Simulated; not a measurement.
## LaAsRh, a slab in vacuum

```
As Rh La
1.0
     4.22166    0.00000    0.00000
     0.01073   -4.20923    0.00000
     0.00000    0.00000   23.50051
As Rh La
2 2 2
Cartesian
  1.6702 -1.8009 15.0005
  1.7839 -3.9634 11.2285
  1.9528 -1.8628 12.4424
  2.1859 -4.0815 8.5000
  3.8857 -4.0767 13.6062
  4.0527 -1.9842 9.8567
```

Single point with r2SCAN, dipole correction along c with an applied field of -0.047 V/Å, no spin polarisation. Cutoff 500 eV, PAW datasets, 4×4×1 Γ-centred k mesh, gaussian filling (width 0.0516 eV).

**Charges.** Bader charges in e: La +1.60 to +1.64, As -0.84 to -0.81, Rh -0.82 to -0.78. In the mean La gives up most and As takes most.
**Contacts.** As–Rh at 2.43 Å: least valence density 0.55 e/Å³ and ELF 0.36 there. La–Rh at 3.00 Å: least valence density 0.25 e/Å³ and ELF 0.20 there. La–As at 3.10 Å: least valence density 0.20 e/Å³ and ELF 0.17 there. Both are smooth PAW fields, read partly inside the augmentation spheres.
**Electronic structure.** It is a metal, with about 6.3 states/eV a cell as the mean within 0.25 eV of the Fermi level, mostly Rh d (45 %) and As p (34 %).
**Forces.** The largest is on Rh4: 2.34 eV/Å, components (0.00, 0.10, 2.34). It makes 8° with the line to a nearest neighbour, As2 at 2.76 Å, pointing towards it.

Origin: a slab in vacuum, so it need not be a known compound. Caveats: the exchange-correlation potential is rough where the density is thin; many states at the Fermi level without spin polarisation, so a magnetic state may lie lower; the k mesh is coarse if the cell is a metal; atoms or cell far from equilibrium; stress is the mean over slab and vacuum; f levels without a U or exact exchange are poorly placed.

The run behind this (6 atoms in its input) took 88 s of wall time on 2 threads (processor not recorded). The program was a development build.
